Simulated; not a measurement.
# Ca$_{2}$RuO$_{4}$, a known structure type with other elements, at an estimated volume

```yaml
crystal:
  lattice:
    - [0.00000, 3.73265, 0.00000]
    - [3.73265, 0.00000, 0.00000]
    - [1.86633, 1.86633, -6.14777]
  atoms:
    - { symbol: Ca, position: [0.14680, 0.14680, 0.70640] }
    - { symbol: Ca, position: [0.85320, 0.85320, 0.29360] }
    - { symbol: Ru, position: [0.50000, 0.50000, 0.00000] }
    - { symbol: O, position: [0.50000, 0.00000, 0.00000] }
    - { symbol: O, position: [0.00000, 0.50000, 0.00000] }
    - { symbol: O, position: [0.33890, 0.33890, 0.32220] }
    - { symbol: O, position: [0.66110, 0.66110, 0.67780] }
```

Method: PBE, no spin polarisation; PAW, plane waves to 420 eV, 9×9×9 Γ-centred mesh, fermi-dirac occupations (width 0.1 eV), atoms fixed.

Task: Which atom feels the largest force, and which way?

Result: The largest is on O7 (and as large on other atoms): 2.02 eV/Å, components (0.00, 0.00, 2.02). It makes 180° with the line to a nearest neighbour, Ru3 at 1.98 Å, pointing away from it.

Task: Is the cell too large or too small?

Result: The pressure is 9.9 GPa (compression positive), so with the atoms held at these fractions the cell would first expand; the forces are large, so a full relaxation may end otherwise. The principal stresses 8.5, 10.5, 10.5 GPa differ, so its shape would change too.

Task: Metal or insulator?

Result: It is a metal, with about 3.2 states/eV a cell as the mean within 0.25 eV of the Fermi level, mostly Ru d (59 %) and O p (35 %).

Task: Describe some of the short contacts.

Result: Ru–O at 1.87 Å: least valence density 1.04 e/Å³ and ELF 0.22 there. Ca–O at 2.36 Å: least valence density 0.26 e/Å³ and ELF 0.08 there. Both are smooth PAW fields, read partly inside the augmentation spheres.

Task: Which element gives electrons and which takes them?

Result: Bader charges in e: Ca +1.55, Ru +1.78, O -1.33 to -1.11. In the mean Ru gives up most and O takes most.

Origin: a known structure type with other elements, at an estimated volume, so it need not be a known compound. Caveats: many states at the Fermi level without spin polarisation, so a magnetic state may lie lower; correlation that this level lacks may open a gap in such a compound; atoms or cell far from equilibrium.

Time and hardware: the run behind this (7 atoms in its input) took 80 s of wall time on one thread (processor not recorded). The program was a development build.
